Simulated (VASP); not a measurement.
SrO, 16 atoms in the cell. The cell holds a slab with vacuum, 16 atoms: a = 3.629 Å, b = 5.133 Å, c = 26.702 Å, α = 90.00°, β = 90.00°, γ = 90.00°. The cell was built by a generator and needn't be a form met in nature.

```yaml
Program: VASP 6.6.1
Task: relaxation of the atoms
Functional: PBEsol
Potentials_or_basis: VASP PAW PBE potentials, release 64 (Sr_sv, O)
Cutoff: 520 eV
k_mesh: 7 × 5 × 1
Occupations: gaussian, width 0.03 eV
Spin: no spin polarisation
Dipole_correction: yes
Further_INCAR_settings: ALGO = Fast; EDIFF = 1e-06; IBRION = 2; EDIFFG = -0.01; NSW = 90
```

Potentials or basis: VASP PAW PBE potentials, release 64 (Sr_sv, O).

The run is started by

```sh
$ cat potpaw_PBE.64/Sr_sv/POTCAR potpaw_PBE.64/O/POTCAR > POTCAR
$ mpirun -np 4 vasp_std > vasp.out
```

Hardware: 4 MPI ranks on Intel(R) Xeon(R) 6975P-C (Granite Rapids), on a shared host.

Problem. Estimate the wall time of this run.

Solution. Run time: 34 min on 4 MPI ranks on Intel(R) Xeon(R) 6975P-C (Granite Rapids), with other jobs on the host, peak memory 0.74 GiB a rank. Counts: scf iterations 230, k points 12, ion steps 19.
